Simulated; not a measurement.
Equation of state of rubidium, diamond

Method: DFT, revPBE, plane waves (420 eV) with PAW, scalar-relativistic. The PAW files were generated under PBE, with cores re-solved for the functional.

The cell is scaled uniformly from the relaxed one, with fractional coordinates and shape fixed. Energies are extrapolated to zero smearing, pressures are those at the given smearing. Magnetic state: spin not included.

| V (Å³/atom) | E − E₀ (meV/atom) | P (GPa) |
| --- | --- | --- |
| 137.768 | 6.4 | 0.12 |
| 144.030 | 2.6 | 0.07 |
| 150.292 | 0.6 | 0.03 |
| 156.554 | 0.0 | 0.00 |
| 162.816 | 0.6 | -0.03 |
| 169.079 | 2.2 | -0.05 |
| 175.341 | 4.7 | -0.07 |

Problem. Fit a third-order Birch-Murnaghan equation.

Solution. V₀ = 156.31 Å³/atom, B₀ = 0.8 GPa, B₀′ = 3.5.

Run times: 7 timed runs behind this (revPBE equation of state; inputs of 2 atoms) needed 1.8 to 2.7 s of wall time each (median 1.9 s), on 2 threads (processor not recorded). The program was a development build.
